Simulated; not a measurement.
**Forms of Sn3As: one energy to predict**

All numbers below come from an electronic-structure code, DFT PBE, scalar-relativistic, plane waves, PAW. All cells share a 420 eV cutoff and Γ-centred k meshes spaced about 0.3 Å⁻¹ or finer (0.25 for metals, 2π included). No spin polarisation.

Temperature and zero-point effects are left out. Rows are sorted by volume; energies count from the lowest form computed. Coordination counts Sn atoms around As (those within 1.25 times the shortest such distance or 1.15 times the sum of covalent radii; the shortest distance is added where it is long for a bond).

```
row                          form    source  atoms      coordination  V (Å³/atom)  gap on mesh (eV)  ΔE (meV/atom)
  1  Ni3Sn (D0_19) type, P6_3/mmc  invented      8  As 12 from 3.3 Å         25.6                 0              ?
  2      Cu3Au (L1_2) type, Pm-3m  invented      4  As 12 from 3.3 Å         25.9                 0            115
  3                         Im-3m  invented      4              As 6         27.1                 0             27
  4                          R-3m  invented      4              As 6         27.1                 0              0
  5                         P-3m1  invented      4              As 6         27.3                 0             34
  6                          R-3c  invented      8              As 6         27.5                 0             46
```

The cell of row 1:

```cif
data_structure
_symmetry_space_group_name_H-M 'P6_3/mmc'
_symmetry_Int_Tables_number 194
_cell_length_a 6.6669
_cell_length_b 6.6669
_cell_length_c 5.3192
_cell_angle_alpha 90.000
_cell_angle_beta 90.000
_cell_angle_gamma 120.000
_cell_volume 204.75
loop_
_atom_site_label
_atom_site_type_symbol
_atom_site_symmetry_multiplicity
_atom_site_Wyckoff_symbol
_atom_site_fract_x
_atom_site_fract_y
_atom_site_fract_z
_atom_site_occupancy
Sn1 Sn 6 h 0.82930 0.17070 0.75000 1
As1 As 2 d 0.66667 0.33333 0.25000 1
```

Q: Estimate the missing energy, and say where the row ranks.

A: 112 meV/atom, which puts it above row 6 and level, within the accuracy, with row 2. Counting Sn atoms around As, row 1 has As 12 from 3.3 Å and the lowest form (row 4) has As 6.

An observed structure of this formula, if there is one, may be missing.

For metals, differences of a few meV/atom aren't resolved. In R-3m, Im-3m, P-3m1, Pm-3m an odd number of electrons in the primitive cell allows no gap without spin; a larger cell or a magnetic state could open one. Cells relaxed within their symmetry can be saddle points. Some structure types and database cells were kept out of the candidates from the start, so a known form may be missing.

Wall times, where recorded: PBE cell relaxation (12 runs, 4 to 8 atoms), 12 s to 13 min each on one thread; PBE phonon run, 27 min on 3 threads. They ran on Intel Xeon at 2.5 GHz (Skylake/Cascade Lake). Launch command of the longest: `dft run input.yaml --threads 3 --pin off --max-ram 7680MiB --backend cpu --events-out ev --progress --plain --runs-dir out`. Each time covers all that its run computed. The hosts were shared, and the program was a development build.
